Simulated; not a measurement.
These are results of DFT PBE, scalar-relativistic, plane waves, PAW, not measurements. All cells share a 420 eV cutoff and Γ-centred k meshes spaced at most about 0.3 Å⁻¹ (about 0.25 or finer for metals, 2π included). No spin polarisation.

These are static total energies at zero pressure.

Two relaxed structures of Sn2F:

1.

```xyz
6
Lattice="5.4350 0.0000 0.0000 0.0000 5.4350 0.0000 0.0000 0.0000 5.4350" Properties=species:S:1:pos:R:3 pbc="T T T"
Sn    1.3587    1.3587    1.3587
Sn    1.3587    4.0762    4.0762
Sn    4.0762    4.0762    1.3587
Sn    4.0762    1.3587    4.0762
F     0.0000    0.0000    0.0000
F     2.7175    2.7175    2.7175
```

2.

```xyz
3
Lattice="4.7374 0.0000 0.0000 -2.3687 4.1027 0.0000 0.0000 0.0000 3.2961" Properties=species:S:1:pos:R:3 pbc="T T T"
Sn    0.0000    2.7351    0.7675
Sn    2.3687    1.3676    2.5285
F     0.0000    0.0000    0.0000
```

Question: Which is lower in energy, and by how much?

Answer: Cell 2 is lower, by 94 meV/atom. Cell 1 has the cuprite type, space group Pn-3m (No. 224), 26.8 Å³/atom and no gap on its mesh; cell 2 has space group P-3m1 (No. 164), 21.4 Å³/atom and no gap. Counting F atoms around Sn (those within 1.25 times the shortest such distance or 1.15 times the sum of covalent radii, 1.27 where that leaves under three; the shortest distance is added where it exceeds 1.18 times the sum of covalent radii), cell 1 has Sn 2 from 2.4 Å and cell 2 has Sn 3 from 2.8 Å. The denser one is the lower, and pressure would at first widen the difference. In cell 1, Sn is surrounded by 2 F at 2.35 Å and 12 Sn at 3.84 Å; F has 4 Sn at 2.35 Å. In cell 2, Sn has 3 F at 2.84 Å, 8 Sn at 3.14–3.30 Å and 3 F at 3.72 Å; F is surrounded by 6 Sn at 2.84 Å, 2 F at 3.30 Å and 6 Sn at 3.72 Å (long against covalent radii, as for large ions). Both come from invented guesses. The lowest form computed isn't among them: it has space group Immm (No. 71), 23.5 Å³/atom and lies 139 meV/atom below the best shown.

In P-3m1 an odd number of electrons in the primitive cell allows no gap without spin; a larger cell or a magnetic state could open one. Cells relaxed within their symmetry can be saddle points. Some candidate types were left out of the draw beforehand, so a known form may be missing.
